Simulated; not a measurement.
Cu4Ru: a bulk modulus from differences

It was reached by relaxing an invented guess, and it needn't be the stable form of this composition.

The calculation used an electronic-structure code, DFT PBE, scalar-relativistic, plane waves, PAW. Settings of the last relaxation (15-atom cell): 420 eV, 12×12×1 k points, Gaussian smearing of 0.10 eV, no spin polarisation.

```cif
data_structure
_symmetry_space_group_name_H-M 'P-3m1'
_symmetry_Int_Tables_number 164
_cell_length_a 2.6310
_cell_length_b 2.6310
_cell_length_c 31.3474
_cell_angle_alpha 90.000
_cell_angle_beta 90.000
_cell_angle_gamma 120.000
_cell_volume 187.92
loop_
_atom_site_label
_atom_site_type_symbol
_atom_site_symmetry_multiplicity
_atom_site_Wyckoff_symbol
_atom_site_fract_x
_atom_site_fract_y
_atom_site_fract_z
_atom_site_occupancy
Cu1 Cu 2 d 0.33333 0.66667 0.27103 1
Cu2 Cu 2 d 0.66667 0.33333 0.33645 1
Cu3 Cu 2 d 0.66667 0.33333 0.13994 1
Cu4 Cu 2 d 0.33333 0.66667 0.46728 1
Cu5 Cu 2 c 0.00000 0.00000 0.79452 1
Cu6 Cu 2 c 0.00000 0.00000 0.59816 1
Ru1 Ru 2 d 0.33333 0.66667 0.06919 1
Ru2 Ru 1 a 0.00000 0.00000 0.00000 1
```

The cell was set to several volumes, with shape and atoms relaxed at each where symmetry leaves them free. Pressure is positive in compression, and energies count from the lowest row. No row has a gap on its mesh.

| row | V (Å³/atom) | P (GPa) | ΔE (meV/atom) |
| --- | --- | --- | --- |
| 1 | 11.025 | 28.80 | 118.6 |
| 2 | 11.400 | ? | ? |
| 3 | 11.776 | 11.80 | 25.9 |
| 4 | 12.152 | 5.36 | 6.1 |
| 5 | 12.528 | 0.00 | 0.0 |
| 6 | 12.904 | -4.45 | 5.4 |
| 7 | 13.280 | -8.15 | 20.3 |
| 8 | 13.781 | -12.10 | 52.1 |

Question: Find B = −V·ΔP/ΔV from rows 4 and 6 and from rows 1 and 3, and from the two its slope B′ and its value B0 at zero pressure.

Answer: Rows 4 and 6 give −(12.152 + 12.904)/2 × (-4.45 − (5.36))/(12.904 − 12.152) = 163.4 GPa at a mean pressure of 0.46 GPa. Rows 1 and 3 give −(11.025 + 11.776)/2 × (11.80 − (28.80))/(11.776 − 11.025) = 258.1 GPa at a mean pressure of 20.30 GPa. So B′ = (258.1 − 163.4)/(20.30 − (0.46)) = 4.77 and B0 = 163.4 − 4.77 × (0.46) = 161.2 GPa. A third-order Birch–Murnaghan fit to all the energies gives B0 = 162.1 GPa and B′ = 5.2.

Question: Estimate the pressure and energy of row 2.

Answer: From row 5, V0 = 12.528 × (1 + (0.00)/161.2) = 12.528 Å³/atom. Murnaghan's form P = (B0/B′)·[(V0/V)^B′ − 1] gives (161.2/4.77) × [(12.528/11.400)^4.77 − 1] = 19.21 GPa; the computed pressure is 19.53 GPa, so the estimate is off by -0.32 GPa. The work of compression from row 3, with the mean of the two pressures, gives ΔE = 25.9 + (19.21 + 11.80)/2 × (11.776 − 11.400)/160.2 × 1000 = 62.3 meV/atom (1 eV/Å³ = 160.2 GPa); the computed value is 62.3 meV/atom.

All volumes keep the k mesh of the relaxed cell. A structure relaxed within its symmetry needn't be a true minimum.

Wall-clock times with 15 atoms in the input, where recorded: PBE cell relaxation (2 runs), 87 s to 4.8 min each; PBE fixed-volume relaxation (7 runs), 2.8 to 3.9 min each. They ran on one thread of Arm Neoverse V2. Launch command: `dft run input.yaml --threads 1 --pin off --max-ram 2560MiB --backend cpu --events-out ev --progress --plain --runs-dir out`. Each time covers all that its run computed. The hosts were shared, so the times are rough. The program was a development build.
